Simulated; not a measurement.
## Al₄In: competing structures

The calculation used DFT PBE, scalar-relativistic, plane waves, PAW. Settings: cutoff 420 eV, Γ-centred meshes spaced at most about 0.3 Å⁻¹, and about 0.25 Å⁻¹ or finer for metals (2π included), Gaussian smearing. No spin polarisation.

Energies over the elements count from the elements' standard structures at the same level, with no fitted energy shifts.

All energies are static (0 K, no zero-point motion). Only the structures computed here compete, so a lower one can exist. The k mesh leaves some 4 meV/atom of noise in the energy of each metallic cell.

Invented guesses were relaxed alike, and ends that match in structure were merged. ΔE counts from the first row. Coordination counts all near atoms (those within 1.25 times the shortest distance at each site; a plus sign parts nearer from farther groups; a slash parts the counts of unlike sites). The ends were matched against large subsets of the Crystallography Open Database and the Materials Project, so a missing match doesn't prove that a structure is unreported.

```tsv
#	reached from	type and space group	atoms	Å³/atom	coordination	ΔE (meV/atom)	gap on mesh (eV)	in databases
1	Co4H type (P-3m1)	P-3m1 (No. 164)	5	18.9	Al 12, In 12	0	0.00	no match
2	VAu4 type (I4/m)	I4/m (No. 87)	5	18.7	Al 12, In 12	9	0.00	no match
3	random cell	Pm-3m (No. 221)	5	24.9	Al 2/6, In 12+8	449	0.00	no match
4	random cell	Im-3m (No. 229)	5	24.6	Al 2+6, In 8	512	0.00	no match
5	SO4 type (F-43m)	F-43m (No. 216)	5	48.9	Al 4, In 4	743	0.00	no match
6	random cell	Pm-3m (No. 221)	5	28.2	Al 2/12+8, In 6	825	0.00	no match
```

The lowest: Space group P-3m1 (No. 164), trigonal, a = 3.003 Å, c = 12.084 Å. Al on its first site has 9 Al at 2.84–3.00 Å and 3 In at 3.17 Å; around Al on its second site lie 12 Al at 2.84–3.00 Å; In is surrounded by 6 In at 3.00 Å and 6 Al at 3.17 Å. Its energy over the elements is +0.12 eV/atom. A positive value: parting into the elements would lower its energy. An observed structure of this formula, if there is one, may be missing.

```xyz
5
Lattice="3.0026 0.0000 0.0000 -1.5013 2.6003 0.0000 0.0000 0.0000 12.0842" Properties=species:S:1:pos:R:3 pbc="T T T"
Al    0.0000    1.7335    9.4305
Al    0.0000    1.7335    4.9001
Al    1.5013    0.8668    2.6537
Al    1.5013    0.8668    7.1841
In    0.0000    0.0000    0.0000
```

The second: Space group I4/m (No. 87), tetragonal, a = 6.565 Å, c = 4.347 Å. Al is surrounded by 9 Al at 2.81–3.12 Å and 3 In at 2.99–3.01 Å; around In lie 12 Al at 2.99–3.01 Å. Counting all near atoms, the first and the second both have Al 12, In 12. Cells relaxed within their symmetry can be saddle points.

```cif
data_structure
_symmetry_space_group_name_H-M 'I4/m'
_symmetry_Int_Tables_number 87
_cell_length_a 6.5650
_cell_length_b 6.5650
_cell_length_c 4.3465
_cell_angle_alpha 90.000
_cell_angle_beta 90.000
_cell_angle_gamma 90.000
_cell_volume 187.33
loop_
_atom_site_label
_atom_site_type_symbol
_atom_site_symmetry_multiplicity
_atom_site_Wyckoff_symbol
_atom_site_fract_x
_atom_site_fract_y
_atom_site_fract_z
_atom_site_occupancy
Al1 Al 8 h 0.19450 0.41124 0.00000 1
In1 In 2 a 0.00000 0.00000 0.00000 1
```

Some structure types and database cells were kept out of the candidates from the start, so a known form may be missing.
